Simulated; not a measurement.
Theory: DFT PBE, scalar-relativistic, plane waves, PAW. All cells share a 420 eV cutoff and Γ-centred k meshes spaced about 0.3 Å⁻¹ or finer (0.25 for metals, 2π included). No spin polarisation.

These relaxed cells of Be₃CdTe₄ both derive from the wurtzite structure, more or less distorted, and differ in how Be and Cd are arranged on its sites.

Cell 1.

```
Be Cd Te
1.0
     8.32155    0.00000    0.00000
     0.00000    7.17948    0.00000
     0.00000    0.00000    6.84584
Be Cd Te
6 2 8
Direct
  0.75108 0.66261 0.49928
  0.24892 0.66261 0.49928
  0.50000 0.82032 0.99965
  0.00000 0.17968 0.49965
  0.25108 0.33739 0.99928
  0.74892 0.33739 0.99928
  0.00000 0.83715 0.00515
  0.50000 0.16285 0.50515
  0.00000 0.84340 0.41587
  0.50000 0.79440 0.36048
  0.72719 0.65148 0.86014
  0.27281 0.65148 0.86014
  0.22719 0.34852 0.36014
  0.77281 0.34852 0.36014
  0.50000 0.15660 0.91587
  0.00000 0.20560 0.86048
```

Cell 2.

```
Be Cd Te
1.0
     6.87134    0.00000    0.00000
     0.00000    4.12141    0.00000
    -0.00587    0.00000    7.27538
Be Cd Te
3 1 4
Direct
  0.49858 0.50000 0.16850
  0.00306 0.50000 0.84199
  0.00024 0.00000 0.32459
  0.51267 0.00000 0.66069
  0.91685 0.00000 0.66347
  0.86580 0.50000 0.16689
  0.35610 0.50000 0.86757
  0.36310 0.00000 0.30629
```

Question: Which of the two orders is favoured, and by what margin per atom?

Answer: Cell 1 (Pmn2_1) is lower; cell 2 (Pm) lies 31 meV/atom higher. Cell 1, 25.6 Å³/atom, gap 1.80 eV on its mesh: Be on a site of symmetry 1 has 4 Te at 2.45–2.51 Å; around Be on a site of symmetry m lie 4 Te at 2.44–2.48 Å; around Cd lie 4 Te at 2.81–2.82 Å; Te on a site of symmetry m has 3 Be at 2.48–2.51 Å and 1 Cd at 2.81 Å; 2 more sites not described. Cell 2, 25.8 Å³/atom, gap 1.57 eV on its mesh: around Be on its first site lie 4 Te at 2.40–2.52 Å; around Be on its second site lie 4 Te at 2.43–2.55 Å; around Cd lie 4 Te at 2.77–2.78 Å; around Te on its first site lie 3 Be at 2.51–2.53 Å and 1 Cd at 2.78 Å; 4 more sites not described.

Spin–orbit coupling, which can matter for Te, is left out. Kohn–Sham gaps at this level usually fall short of measured ones. The missing spin–orbit coupling can work the other way here. With atoms moved at random, cell 1 came back. Cell 2 had no clear such test and can be a saddle point. Other orderings may lie lower.

Timing: of two of the runs behind this (PBE cell relaxation; inputs of 8 to 16 atoms), the shorter took 4.8 min of wall time and the longer 10 min, on one thread of Intel Xeon at 2.7 GHz. Launch command: `dft run input.yaml --threads 1 --pin off --max-ram 2560MiB --backend cpu --events-out ev --progress --plain --runs-dir out`. The hosts were shared with other jobs. The program was a development build.
